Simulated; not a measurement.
# NiH4Br2O2 (element-swapped structure): how the settings move a single-point run

Aim: see which settings change the result for NiH4Br2O2 (element-swapped structure), by how much, and at what cost.

Program: an electronic-structure code. Level of theory: reference: DFT PBE, plane waves, PAW, scalar-relativistic, no spin polarisation. These are calculated values, not measurements.

1 further run of the same task is left out (set aside as unsound or not needed).

## Step 1: Starting point

It takes space group C2/m (No. 12, monoclinic). Conventional cell: a = 7.435 Å, b = 8.582 Å, c = 3.654 Å, α = 90.00°, β = 98.58°, γ = 90.00°. Ni (site symmetry 2/m) has 2 O at 2.01 Å and 4 Br at 2.49 to 2.56 Å as nearest neighbours. Around Br (site symmetry m) lie 2 H at 2.45 Å and 2 Ni at 2.49 to 2.56 Å. Around O (site symmetry 2) lie 2 H at 0.98 Å. Around H (site symmetry 1) lie 1 O at 0.98 Å.

Structure file:

```cif
data_structure
_symmetry_space_group_name_H-M 'P 1'
_symmetry_Int_Tables_number 1
_cell_length_a 5.6775
_cell_length_b 5.6775
_cell_length_c 3.6543
_cell_angle_alpha 84.394
_cell_angle_beta 84.394
_cell_angle_gamma 98.191
_cell_volume 115.28
loop_
_atom_site_label
_atom_site_type_symbol
_atom_site_fract_x
_atom_site_fract_y
_atom_site_fract_z
_atom_site_occupancy
Ni1 Ni 0.00000 0.00000 0.00000 1
Br1 Br 0.23723 0.23723 0.44120 1
Br2 Br 0.76277 0.76277 0.55880 1
O1 O 0.23420 0.76580 0.00000 1
O2 O 0.76580 0.23420 0.00000 1
H1 H 0.40955 0.80195 0.97700 1
H2 H 0.19805 0.59045 0.02300 1
H3 H 0.59045 0.19805 0.02300 1
H4 H 0.80195 0.40955 0.97700 1
```

## Step 2: Reference

File input.yaml:

```yaml
crystal:
  lattice:
    - [3.717631, 4.291049, 0.0]
    - [3.717631, -4.291049, 0.0]
    - [0.54518, 0.0, -3.613368]
  atoms:
    - { symbol: Ni, position: [0.0, 0.0, 0.0] }
    - { symbol: Br, position: [0.23723, 0.23723, 0.4412] }
    - { symbol: Br, position: [0.76277, 0.76277, 0.5588] }
    - { symbol: O, position: [0.2342, 0.7658, 0.0] }
    - { symbol: O, position: [0.7658, 0.2342, 0.0] }
    - { symbol: H, position: [0.40955, 0.80195, 0.977] }
    - { symbol: H, position: [0.19805, 0.59045, 0.023] }
    - { symbol: H, position: [0.59045, 0.19805, 0.023] }
    - { symbol: H, position: [0.80195, 0.40955, 0.977] }
  symmetry: { tolerance: 0.0003 }
kpoints:
  mp_grid: { grid: [3, 3, 5], shift: [0, 0, 0] }
magnetization:
  spin_polarized: false
scf:
  occupations: { method: fermi_dirac }
hamiltonian:
  pseudopotentials: { kind: paw }
  xc: pbe
basis:
  ecutwfc: 420
output:
  forces: true
  stress: true
  eigenvalues: true
```

Launch:

```
$ dft run input.yaml --threads 1 --pin off --max-ram 2560MiB --backend cpu --events-out ev --progress --plain --runs-dir out
```

Standard output, cut to the lines that bear on the results:

```text
Warning: RAYON_NUM_THREADS=1 ignored (pool sized by the plan → 1); use --threads N
[...]
Pseudopotentials: kind: paw
Pseudopotential: Ni, paw, valence charge 18, recommended cutoff 420 eV (normal), Ni.paw
Pseudopotential: Br, paw, valence charge 7, recommended cutoff 420 eV (normal), Br.paw
Pseudopotential: O, paw, valence charge 6, recommended cutoff 420 eV (normal), O.paw
Pseudopotential: H, paw, valence charge 1, recommended cutoff 420 eV (normal), H.paw
Functional definition: PBE
[...]
Crystal: 9 atoms, lattice volume = 115.285 Å³
Basis set: ecut = 420 eV, 2263 PW (Γ), exchange–correlation on 80×80×50 points (8 copies of the dense FFT grid, shifted against one another)
Bands: 33, of which v1, the nominal top of the filled ones, is band 24 counted from 1 (23 counted from 0)
Symmetry: 4 space group operations
Space group: C2/m (ITA 12), of the structure as read, at distance tolerance 1.5e-3 Å
k-points: 16 of 45
[...]
SCF iter   1: F=—  HF=-12605.447720 eV  |F-HF|=—  |Δ(HF+E_count)|=         —  Δρ=2.88e-3  dr2=4.12e-3  ethr=1.77e-3  ⟨swp⟩=6.0  Hψ=2500  notcnv=0  defer=12
[...]
SCF iter  11: F=-12605.446584 eV  HF=-12605.446584 eV  |F-HF|=1.24e-9  |Δ(HF+E_count)|=   4.03e-8  Δρ=3.34e-6  dr2=1.01e-8  ethr=2.08e-10  ⟨swp⟩=9.4  Hψ=2837  notcnv=0
[...]
SCF converged after 11 iterations
Free energy (F): -12605.446584 eV
[...]
E sigma→0 (E₀):  -12605.355954 eV
Entropy (-TS):   -0.181259 eV (-20.140 meV/atom)
Fermi energy:    4.326350 eV
[...]
--- Forces (eV/Å), atoms counted from 1 ---
  atom   1  Ni    -0.00000000     0.00000000    -0.00000000
  atom   2  Br     0.05027856    -0.00000000     0.10989972
  atom   3  Br    -0.05027856     0.00000000    -0.10989972
  atom   4  O     -0.00000000     0.17821137    -0.00000000
  atom   5  O      0.00000000    -0.17821137     0.00000000
  atom   6  H     -0.05930885    -0.13185251     0.16015336
  atom   7  H      0.05930885    -0.13185251    -0.16015336
  atom   8  H      0.05930885     0.13185251    -0.16015336
[...]
--- Stress (GPa, compression-positive) ---
        3.485586      -0.000000       1.183275
       -0.000000       1.847621      -0.000000
        1.183274      -0.000000       0.930523
  P = ⅓ Tr σ = 2.0879 GPa (20.879 kbar)
--- Band table (eV; the first three rows and the last of 16) ---
[...]
```

Run time: 5.3 s. Hardware: 1 thread of an Arm CPU, shared host; peak memory 0.37 GiB.

## Step 3: Variant: symmetry.detect false, occupations.width 0.05, ecutwfc 400 eV, tolerance left out

input.yaml, as its differences from that of step 2:

```diff
@@ -15,3 +15,3 @@
     - { symbol: H, position: [0.80195, 0.40955, 0.977] }
-  symmetry: { tolerance: 0.0003 }
+  symmetry: { detect: false }
 kpoints:
@@ -21,3 +21,3 @@
 scf:
-  occupations: { method: fermi_dirac }
+  occupations: { method: fermi_dirac, width: 0.05 }
 hamiltonian:
@@ -26,3 +26,3 @@
 basis:
-  ecutwfc: 420
+  ecutwfc: "400 eV"
 output:
```

Launch:

```
$ dft run input.yaml --threads 1 --pin off --max-ram 2560MiB --backend cpu --events-out ev --progress --plain --runs-dir out
```

Standard output, cut to the lines that bear on the results:

```text
Warning: basis.ecutwfc = 400 eV is below the records' recommended 420 eV, and the density's cutoff is lower with it unless basis.ecutrho_ratio is high enough to keep the records' density cutoff: compare with a run at a higher cutoff
Warning: RAYON_NUM_THREADS=1 ignored (pool sized by the plan → 1); use --threads N
[...]
[... 6 set-up lines as earlier in the session ...]
[...]
Crystal: 9 atoms, lattice volume = 115.285 Å³
Basis set: ecut = 400 eV, 2097 PW (Γ), exchange–correlation on 80×80×48 points (8 copies of the dense FFT grid, shifted against one another)
Bands: 33, of which v1, the nominal top of the filled ones, is band 24 counted from 1 (23 counted from 0)
[...]
SCF iter  12: F=-12605.346743 eV  HF=-12605.346743 eV  |F-HF|=6.80e-10  |Δ(HF+E_count)|=   6.68e-9  Δρ=2.48e-6  dr2=4.07e-9  ethr=2.08e-10  ⟨swp⟩=10.3  Hψ=3247  notcnv=0
[...]
SCF converged after 12 iterations
Free energy (F): -12605.346743 eV
[...]
E sigma→0 (E₀):  -12605.318703 eV
Entropy (-TS):   -0.056081 eV (-6.231 meV/atom)
Fermi energy:    4.341677 eV
[...]
--- Forces (eV/Å), atoms counted from 1 ---
  atom   1  Ni     0.00000020     0.00000026    -0.00000038
  atom   2  Br     0.04985280     0.00000011     0.09619339
  atom   3  Br    -0.04985279     0.00000005    -0.09619317
  atom   4  O     -0.00000078     0.13987544    -0.00000006
  atom   5  O     -0.00000067    -0.13987565     0.00000001
  atom   6  H     -0.04952902    -0.12315438     0.15881476
  atom   7  H      0.04952892    -0.12315475    -0.15881476
  atom   8  H      0.04952911     0.12315485    -0.15881472
[...]
--- Stress (GPa, compression-positive) ---
        3.461348      -0.000000       1.174822
       -0.000000       1.665797      -0.000000
        1.174823      -0.000000       0.665630
  P = ⅓ Tr σ = 1.9309 GPa (19.309 kbar)
--- Band table (eV; the first three rows and the last of 23) ---
[...]
```

Run time: 11 s. Hardware: 1 thread of an Arm CPU, shared host; peak memory 0.35 GiB.

Changing the use of symmetry, smearing and cutoff moves the energy by +4.1 meV/atom (σ→0 values). More than one kind of setting changed, and this run alone doesn't tell their shares apart. The log warns that the cutoff is under what these potentials recommend, so the shift holds truncation error. Cost: 12 SCF cycles against 11, 11 s against 5.3 s.

## Step 4: The same system, input altered

input.yaml, as its differences from that of step 2:

```diff
@@ -31 +31,2 @@
   eigenvalues: true
+total_charge: -1
```

Launch:

```
$ dft run input.yaml --threads 1 --pin off --max-ram 2560MiB --backend cpu --events-out ev --progress --plain --runs-dir out
```

Standard output, cut to the lines that bear on the results:

```text
Warning: RAYON_NUM_THREADS=1 ignored (pool sized by the plan → 1); use --threads N
[...]
[... 6 set-up lines as earlier in the session ...]
[...]
Crystal: 9 atoms, lattice volume = 115.285 Å³
Basis set: ecut = 420 eV, 2263 PW (Γ), exchange–correlation on 80×80×50 points (8 copies of the dense FFT grid, shifted against one another)
Bands: 34, of which v1, the nominal top of the filled ones, is band 25 counted from 1 (24 counted from 0)
[... 2 set-up lines as earlier in the session ...]
[...]
SCF converged after 13 iterations
Free energy (F): -12600.265146 eV
[...]
E sigma→0 (E₀):  -12600.180890 eV
Entropy (-TS):   -0.168511 eV (-18.723 meV/atom)
Fermi energy:    6.134433 eV
[...]
--- Forces (eV/Å), atoms counted from 1 ---
  atom   1  Ni     0.00000000     0.00000000     0.00000000
  atom   2  Br     0.69200358    -0.00000000     0.22226620
  atom   3  Br    -0.69200358     0.00000000    -0.22226620
  atom   4  O     -0.00000000     0.47937483    -0.00000000
  atom   5  O      0.00000000    -0.47937483     0.00000000
  atom   6  H     -0.08645403     0.16988431     0.17577776
  atom   7  H      0.08645403     0.16988431    -0.17577776
  atom   8  H      0.08645403    -0.16988431    -0.17577776
[...]
--- Stress (GPa, compression-positive) ---
        5.312599      -0.000000       1.051055
       -0.000000       4.718850      -0.000000
        1.051055      -0.000000       4.226636
  P = ⅓ Tr σ = 4.7527 GPa (47.527 kbar)
--- Band table (eV; the first three rows and the last of 16) ---
[...]
```

Run time: 7 s. Hardware: 1 thread of an Arm CPU, shared host; peak memory 0.38 GiB.

## Step 5: Checking the result

This run ends as converged. That alone doesn't make the input a sound one.

Look at the input: total_charge is -1. With this charge the calculation describes a differently charged system.

To undo it: delete total_charge (the default then holds).

A change of charge puts the total energy on another scale; the pressure goes from 2.1 to 4.8 GPa and the largest force goes from 0.22 to 0.73 eV/Å. A charged periodic cell is neutralised by a uniform background, so its energy and pressure also depend on the cell's size.

## Step 6: Changed: n_extra_bands 16, hubbard.sites [{species: Ni, l: d, u_eff: 2.0}], hubbard.double_counting fll

input.yaml, as its differences from that of step 2:

```diff
@@ -22,2 +22,3 @@
   occupations: { method: fermi_dirac }
+  n_extra_bands: 16
 hamiltonian:
@@ -25,2 +26,3 @@
   xc: pbe
+  hubbard: { sites: [{ species: Ni, l: d, u_eff: 2.0 }], double_counting: fll }
 basis:
```

Launch:

```
$ dft run input.yaml --threads 1 --pin off --max-ram 2560MiB --backend cpu --events-out ev --progress --plain --runs-dir out
```

Standard output, cut to the lines that bear on the results:

```text
Warning: RAYON_NUM_THREADS=1 ignored (pool sized by the plan → 1); use --threads N
Ni: projections on atomic orbitals take those of the free atom [Ne] 3s2 3p6 3d8 4s2, of charge +0.00 (hamiltonian.pseudopotentials.projection_atoms); the dataset's partial waves leave at most 1.6e-6 of an orbital's norm unspanned inside its sphere
Br: projections on atomic orbitals take those of the free atom [Ar 3d10] 4s2 4p5, of charge +0.00 (hamiltonian.pseudopotentials.projection_atoms); the dataset's partial waves leave at most 2.8e-6 of an orbital's norm unspanned inside its sphere
O: projections on atomic orbitals take those of the free atom [He] 2s2 2p4, of charge +0.00 (hamiltonian.pseudopotentials.projection_atoms); the dataset's partial waves leave at most 1.9e-8 of an orbital's norm unspanned inside its sphere
[...]
SCF converged after 20 iterations
Free energy (F): -12604.522977 eV
[...]
E sigma→0 (E₀):  -12604.436804 eV
Entropy (-TS):   -0.172346 eV (-19.150 meV/atom)
Fermi energy:    4.253903 eV
[...]
--- Forces (eV/Å), atoms counted from 1 ---
  atom   1  Ni     0.00000000     0.00000000     0.00000000
  atom   2  Br     0.12245424    -0.00000000     0.09141049
  atom   3  Br    -0.12245424     0.00000000    -0.09141049
  atom   4  O     -0.00000000     0.10556309    -0.00000000
  atom   5  O      0.00000000    -0.10556309     0.00000000
  atom   6  H     -0.05200329    -0.14679566     0.16156511
  atom   7  H      0.05200329    -0.14679566    -0.16156511
  atom   8  H      0.05200329     0.14679566    -0.16156511
[...]
--- Stress (GPa, compression-positive) ---
        3.856038      -0.000000       1.031714
       -0.000000       1.146754      -0.000000
        1.031721      -0.000000       1.115351
  P = ⅓ Tr σ = 2.0394 GPa (20.394 kbar)
--- Band table (eV; the first three rows and the last of 16) ---
[...]
Occupation matrices written to <dir>
```

Wall time 12 s (1 thread of an Arm CPU, shared host); peak memory 0.41 GiB.

Changing the band count and Hubbard U moves the energy by +102.6 meV/atom. The U term adds an energy of its own, so the shift says nothing about which run is better. Cost: 20 SCF cycles against 11, 12 s against 5.3 s.

## Step 7: Side by side

| run | ending | energy change | pressure (GPa) | gap (eV) | force (eV/Å) | cycles | time |
| --- | --- | --- | --- | --- | --- | --- | --- |
| reference | converged | 0 | 2.1 | 0.00 | 0.22 | 11 | 5.3 s |
| 1: symmetry.detect false, occupations.width 0.05, ecutwfc 400 eV, tolerance left out | converged | +4.1 meV/atom (σ→0) | 1.9 | 0.00 | 0.21 | 12 | 11 s |
| 2: total_charge -1 | converged | not comparable | 4.8 | 0.00 | 0.73 | 13 | 7 s |
| 3: n_extra_bands 16, hubbard.sites [{species: Ni, l: d, u_eff: 2.0}], hubbard.double_counting fll | converged | +102.6 meV/atom (U changed: no physical gain or loss) | 2.0 | 0.00 | 0.22 | 20 | 12 s |

Residual by cycle in the longest SCF loop of each run; runs are numbered as in the table. The quantity is the density residual dr2, in eV.

```csv
cycle,reference,run 1,run 2,run 3
1,0.00412,0.0056,127,92.7
3,0.00147,0.00434,1.72,3.44
4,1.1e-4,1.7e-4,0.637,3.18
6,8.1e-5,1.8e-5,0.185,0.561
8,1.2e-5,4.2e-6,0.0437,0.258
10,3.5e-7,1.2e-6,1.4e-4,0.00411
11,1.0e-8,1.9e-7,4.1e-5,0.00203
13,-,-,3.3e-8,3.9e-4
15,-,-,-,2.1e-4
17,-,-,-,1.8e-5
18,-,-,-,3.0e-6
20,-,-,-,8.6e-8
```

What this shows: «symmetry.detect false, occupations.width 0.05, ecutwfc 400 eV, tolerance left out» moves the energy by +4.1 meV/atom. Run 1 ran under the cutoff that the potentials recommend, as the log warns, so basis error is mixed into its values. A changed U is a change of model: its shifts are not errors of convergence. The reference leaves spin out although Ni can carry a moment, so its state need not be the lowest.

The reference is no final answer either: its mesh is coarse for a cell with so small a gap or none; the structure is made up and not relaxed.
